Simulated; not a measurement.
The calculation used DFT PBE, scalar-relativistic, plane waves, PAW. Cutoff 420 eV, Γ-centred meshes of about 0.25 Å⁻¹ or finer for metals and 0.3 Å⁻¹ for insulators (2π included), Gaussian smearing. No spin polarisation.

Temperature and zero-point effects are left out.

Two relaxed structures of Ge3Br4:

A.

```cif
data_structure
_symmetry_space_group_name_H-M 'P-3m1'
_symmetry_Int_Tables_number 164
_cell_length_a 4.1755
_cell_length_b 4.1755
_cell_length_c 16.0831
_cell_angle_alpha 90.000
_cell_angle_beta 90.000
_cell_angle_gamma 120.000
_cell_volume 242.84
loop_
_atom_site_label
_atom_site_type_symbol
_atom_site_symmetry_multiplicity
_atom_site_Wyckoff_symbol
_atom_site_fract_x
_atom_site_fract_y
_atom_site_fract_z
_atom_site_occupancy
Ge1 Ge 2 d 0.66667 0.33333 0.97799 1
Ge2 Ge 1 b 0.00000 0.00000 0.50000 1
Br1 Br 2 d 0.66667 0.33333 0.83241 1
Br2 Br 2 d 0.33333 0.66667 0.59658 1
```

B.

```cif
data_structure
_symmetry_space_group_name_H-M 'R-3m:H'
_symmetry_Int_Tables_number 166
_cell_length_a 4.1754
_cell_length_b 4.1754
_cell_length_c 48.2815
_cell_angle_alpha 90.000
_cell_angle_beta 90.000
_cell_angle_gamma 120.000
_cell_volume 728.96
loop_
_atom_site_label
_atom_site_type_symbol
_atom_site_symmetry_multiplicity
_atom_site_Wyckoff_symbol
_atom_site_fract_x
_atom_site_fract_y
_atom_site_fract_z
_atom_site_occupancy
Ge1 Ge 6 c 0.00000 0.00000 0.67400 1
Ge2 Ge 3 b 0.66667 0.33333 0.83333 1
Br1 Br 6 c 0.00000 0.00000 0.72249 1
Br2 Br 6 c 0.33333 0.66667 0.80116 1
```

Question: Which would you expect to be lower, and how large is the difference?

Answer: They are level within the accuracy (under 1 meV/atom apart). A has space group P-3m1 (No. 164), 34.7 Å³/atom and no gap on its mesh; B has space group R-3m (No. 166), 34.7 Å³/atom and no gap. A and B both hold Ge–Ge nets. In A, Ge on a site of symmetry 3m is surrounded by 1 Br at 2.34 Å and 3 Ge at 2.51 Å; around Ge on a site of symmetry -3m lie 6 Br at 2.87 Å; Br on its first site has 1 Ge at 2.34 Å; 1 more site not described. In B, Ge on a site of symmetry 3m has 1 Br at 2.34 Å and 3 Ge at 2.51 Å; around Ge on a site of symmetry -3m lie 6 Br at 2.87 Å; Br on its first site is surrounded by 1 Ge at 2.34 Å; 1 more site not described. Both come from trial cells of a structure search.

No dispersion correction is applied, so the spacing and binding between layers, chains or molecules are poorly described (P-3m1, R-3m), and this can change margins and order among such cells. The zero gap of P-3m1, R-3m may come from the functional, which often closes small gaps, or the cell may be a true semimetal. A has imaginary phonons (to 56i cm⁻¹ on its k mesh, which matters in a metal), so it may be a saddle point. A kick in its own cell came back all the same. Other cells relaxed within their symmetry can be saddle points.

Wall time of the runs, where recorded: PBE cell relaxation (2 runs, 7 atoms), 5.5 to 30 min each on one thread; PBE phonon run, 21 min on 3 threads. They ran on Intel Xeon at 2.5 GHz (Skylake/Cascade Lake). Launch command of the longest: `dft run input.yaml --threads 1 --pin off --max-ram 2560MiB --backend cpu --events-out ev --progress --plain --runs-dir out`. Each time covers all that its run computed. The hosts were shared, and the program was a development build.
